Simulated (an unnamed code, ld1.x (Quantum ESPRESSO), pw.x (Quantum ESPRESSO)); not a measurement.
Equation-of-state test of one PAW potential (ruthenium (Ru))

ld1.x (Quantum ESPRESSO) 7.5 input, shortened:

```
&input
   title='Ru', zed=44., rel=1, dft='PBE', iswitch=3,
   config='[Kr] 4d7.5 5s0.5 5p0'
 /
 &inputp
   pseudotype=3, lpaw=.true., tm=.true., lloc=-2, rcloc=1.10,
   nlcc=.true., new_core_ps=.true.,
   which_augfun='BESSEL', rmatch_augfun=1.00
 /
6
4S  1  0   2.00   0.00  1.35  1.55  0.0
5S  2  0   0.50   0.00  1.35  1.55  0.0
4P  2  1   6.00   0.00  1.70  2.05  0.0
5P  3  1   0.00   0.00  1.70  2.05  0.0
4D  3  2   7.50   0.00  1.00  1.40  0.0
4D  3  2   0.00   0.40  1.00  1.40  0.0
 &test
   configts(1)='4s2 4p6 4d7.5 5s0.5 5p0'
 /
```

Crystal test: bcc Ru in pw.x 7.5, no spin, 15³ k-points, Fermi–Dirac smearing 0.01 Ry, cutoffs 110/880 Ry. The lattice is a test structure that the element need not adopt, and mesh and smearing are coarse.

pw.x input:

```
&control
  calculation='scf', prefix='x', pseudo_dir='./', outdir='./tmp', tstress=.true., disk_io='low'
/
&system
  ibrav=0, nat=1, ntyp=1, ecutwfc=110, ecutrho=880, nbnd=16,
  occupations='smearing', smearing='fd', degauss=0.01
/
&electrons
  conv_thr=1e-09, mixing_beta=0.4, electron_maxstep=70
/
ATOMIC_SPECIES
Ru 1.0 Ru.UPF
CELL_PARAMETERS angstrom
  -1.52520377 1.52520377 1.52520377
  1.52520377 -1.52520377 1.52520377
  1.52520377 1.52520377 -1.52520377
ATOMIC_POSITIONS crystal
Ru 0.0000 0.0000 0.0000
K_POINTS automatic
15 15 15 0 0 0
```

```bash
pw.x < Ru.scf.in > Ru.scf.out
```

Problem. How does the run end?

Solution. Failed (cdiaghg: S matrix not positive definite). The atomic test gives a lowest overlap eigenvalue of -1.59 in the s channel. The ghost test of this file was not conclusive. Its overlap operator is not positive definite. The log shows:

```
Message from routine setup:
     using ibrav=0 with symmetry is DISCOURAGED, use correct ibrav instead
     lattice parameter (alat)  =       4.9921  a.u.
     unit-cell volume          =      95.7724 (a.u.)^3
     number of electrons       =        16.00
     number of Kohn-Sham states=           16
     kinetic-energy cutoff     =     110.0000  Ry
     charge density cutoff     =     880.0000  Ry
     scf convergence threshold =      1.0E-09
     Exchange-correlation= SLA  PW   PBX  PBC
     number of k points=   120  Fermi-Dirac smearing, width (Ry)=  0.0100
     iteration #  1     ecut=   110.00 Ry     beta= 0.40
     Error in routine cdiaghg (50):
     S matrix not positive definite
```
